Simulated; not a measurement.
Level of theory: DFT PBE, scalar-relativistic, plane waves, PAW. All cells share a 420 eV cutoff and Γ-centred k meshes spaced at most about 0.3 Å⁻¹ (about 0.25 or finer for metals, 2π included). Collinear spin in cells that started with moments and kept them past the coarse steps, no spin elsewhere.

All energies are static (0 K, no zero-point motion). All come from trial cells, and lower structures may exist.

Problem. Which of these relaxed structures of Sc₂Al is the lowest in energy?
A.

Space group I4/mmm (No. 139). a = 3.168 Å, b = 3.168 Å, c = 12.741 Å, α = 90.00°, β = 90.00°, γ = 90.00°
```tsv
atom	site	symmetry	x	y	z
Sc	4e	4mm	0.0000	0.0000	0.3457
Al	2a	4/mmm	0.0000	0.0000	0.0000
```

B.

Space group P-6m2 (No. 187). a = 3.226 Å, b = 3.226 Å, c = 14.752 Å, α = 90.00°, β = 90.00°, γ = 120.00°
| atom | site | symmetry | x | y | z |
| --- | --- | --- | --- | --- | --- |
| Sc | 1b | -6m2 | 0.0000 | 0.0000 | 0.5000 |
| Sc | 1c | -6m2 | 0.3333 | 0.6667 | 0.0000 |
| Sc | 2h | 3m. | 0.3333 | 0.6667 | 0.3200 |
| Al | 2g | 3m. | 0.0000 | 0.0000 | 0.8404 |

C.

Space group P-3m1 (No. 164). a = 3.234 Å, b = 3.234 Å, c = 14.642 Å, α = 90.00°, β = 90.00°, γ = 120.00°
```csv
atom,site,symmetry,x,y,z
Sc,2d,3m.,0.3333,0.6667,0.7705
Sc,2d,3m.,0.3333,0.6667,0.4108
Al,2d,3m.,0.3333,0.6667,0.0712
```

D.

Space group P-3m1 (No. 164). a = 4.789 Å, b = 4.789 Å, c = 3.230 Å, α = 90.00°, β = 90.00°, γ = 120.00°
| atom | site | symmetry | x | y | z |
| --- | --- | --- | --- | --- | --- |
| Sc | 2d | 3m. | 0.6667 | 0.3333 | 0.2092 |
| Al | 1b | -3m. | 0.0000 | 0.0000 | 0.5000 |

Solution. A. It has Sc and Al ordered on fcc sites, space group I4/mmm (No. 139); the next, D, with Sc and Al ordered on bcc sites, space group P-3m1 (No. 164), lies 87 meV/atom higher. Largest moments: A no spin, D no spin, B 0.2 μB, C no spin. Counting all near atoms (those within 1.25 times the shortest distance at each site; a plus sign parts nearer from farther groups), the lowest has Sc 12, Al 12 and the next has Sc 14, Al 6+2+6.

A magnetic state wasn't ruled out in cells without spin, among them P-3m1 at 22.1 Å³/atom. The magnetic state reached may not be the lowest. Cells relaxed within their symmetry can be saddle points. Some types were kept out of the candidates beforehand, so the set may lack a known form.

Time and hardware: 4 of the runs behind this (PBE cell relaxation; inputs of 3 to 6 atoms) needed 16 to 74 s of wall time each, on one thread of AMD EPYC 9R45 (Zen 5). Launch command: `dft run input.yaml --threads 1 --pin off --max-ram 2560MiB --backend cpu --events-out ev --progress --plain --runs-dir out`. The hosts were shared, and the program was a development build.
